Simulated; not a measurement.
## Ti₃W₂: competing structures

Level of theory: DFT PBE, scalar-relativistic, plane waves, PAW. All cells share a 420 eV cutoff and Γ-centred k meshes spaced at most about 0.3 Å⁻¹ (about 0.25 or finer for metals, 2π included). No spin polarisation.

Formation energies are uncorrected and refer to the elements' standard structures at the same level.

Temperature and zero-point effects are left out. Only the structures computed here compete, so a lower one can exist. Spin–orbit coupling, which can matter for W, is left out.

Invented guesses were relaxed alike, and ends that match in structure were merged. ΔE counts from the first row. Coordination counts all near atoms (those within 1.25 times the shortest distance at each site; a plus sign parts nearer from farther groups; a slash parts the counts of unlike sites). The ends were matched against large subsets of the Crystallography Open Database and the Materials Project, so a missing match doesn't prove that a structure is unreported.

```tsv
#	reached from	type and space group	atoms	Å³/atom	coordination	ΔE (meV/atom)	gap on mesh (eV)	in databases
1	Hf3N2 type (R-3m)	R-3m (No. 166)	5	16.7	Ti 12, W 12	0	0.00	no match
2	Al3Pt2 type (P-3m1)	P-3m1 (No. 164)	5	18.7	Ti 2+6/6+6, W 11	200	0.00	no match
3	random cell	P6/mmm (No. 191)	5	23.9	Ti 8, W 1+1	1149	0.00	no match
4	random cell	Pm-3m (No. 221)	5	20.1	Ti 2, W 6/12+8	1174	0.00	no match
```

The lowest: Space group R-3m (No. 166), trigonal, a = 2.843 Å, c = 35.866 Å. Around Ti on a site of symmetry 3m lie 9 Ti at 2.84–2.86 Å and 3 W at 2.92 Å; Ti on a site of symmetry -3m is surrounded by 6 Ti at 2.84 Å and 6 W at 2.90 Å; W has 6 W at 2.84 Å and 6 Ti at 2.90–2.92 Å. Its energy over the elements is +0.23 eV/atom. It can't be a ground state, since the elements alone are lower. An observed structure of this formula, if there is one, may be missing.

```cif
data_structure
_symmetry_space_group_name_H-M 'R-3m:H'
_symmetry_Int_Tables_number 166
_cell_length_a 2.8427
_cell_length_b 2.8427
_cell_length_c 35.8661
_cell_angle_alpha 90.000
_cell_angle_beta 90.000
_cell_angle_gamma 120.000
_cell_volume 250.99
loop_
_atom_site_label
_atom_site_type_symbol
_atom_site_symmetry_multiplicity
_atom_site_Wyckoff_symbol
_atom_site_fract_x
_atom_site_fract_y
_atom_site_fract_z
_atom_site_occupancy
Ti1 Ti 6 c 0.00000 0.00000 0.80060 1
Ti2 Ti 3 a 0.00000 0.00000 0.00000 1
W1 W 6 c 0.66667 0.33333 0.93331 1
```

The second: Space group P-3m1 (No. 164), trigonal, a = 4.591 Å, c = 5.116 Å. Around Ti on a site of symmetry -3m lie 6 W at 2.71 Å and 6 Ti at 3.26 Å; around Ti on a site of symmetry 3m lie 1 W at 2.47 Å, 1 W at 2.64 Å, 3 W at 2.96 Å, 3 Ti at 2.97 Å and 3 Ti at 3.26 Å; W is surrounded by 1 Ti at 2.47 Å, 4 Ti at 2.64–2.71 Å, 3 W at 2.89 Å and 3 Ti at 2.96 Å. Counting all near atoms, the first has Ti 12, W 12 and the second has Ti 2+6/6+6, W 11. Cells relaxed within their symmetry can be saddle points. Some structure types and database cells were kept out of the candidates from the start, so a known form may be missing.
